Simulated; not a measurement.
In NbC (rock salt type) the Nb atom of the primitive cell, with all its periodic images, is moved by 0.06 Å along [111].

```
CELL_PARAMETERS angstrom
0.00000 2.24500 2.24500
2.24500 0.00000 2.24500
2.24500 2.24500 0.00000
ATOMIC_POSITIONS crystal
Nb 0.00772 0.00772 0.00772
C 0.50000 0.50000 0.50000
```

Computed with an electronic-structure code, HSE06, plane waves, all-electron PAW datasets generated for the crystal, point nucleus.

Cutoff 360 eV; exchange singularity: regularized; k-mesh 4×4×4 Γ-centred; Fermi–Dirac smearing of 0.1 eV; no spin polarisation.

**Question.** What force results?

**Answer.** The force on it along the displacement is -0.3322 eV/Å, a force constant of 5.54 eV/Å². The cell stands under a pressure of -6.1 GPa, which shifts the constant from its value at the relaxed volume.

```json
{"atom": "Nb1", "Fx (eV/Å)": "-0.1918", "Fy (eV/Å)": "-0.1918", "Fz (eV/Å)": "-0.1918"}
{"atom": "C2", "Fx (eV/Å)": "0.1918", "Fy (eV/Å)": "0.1918", "Fz (eV/Å)": "0.1918"}
```

The k-mesh is coarse, so these values belong to this mesh and can lie far from the converged ones.
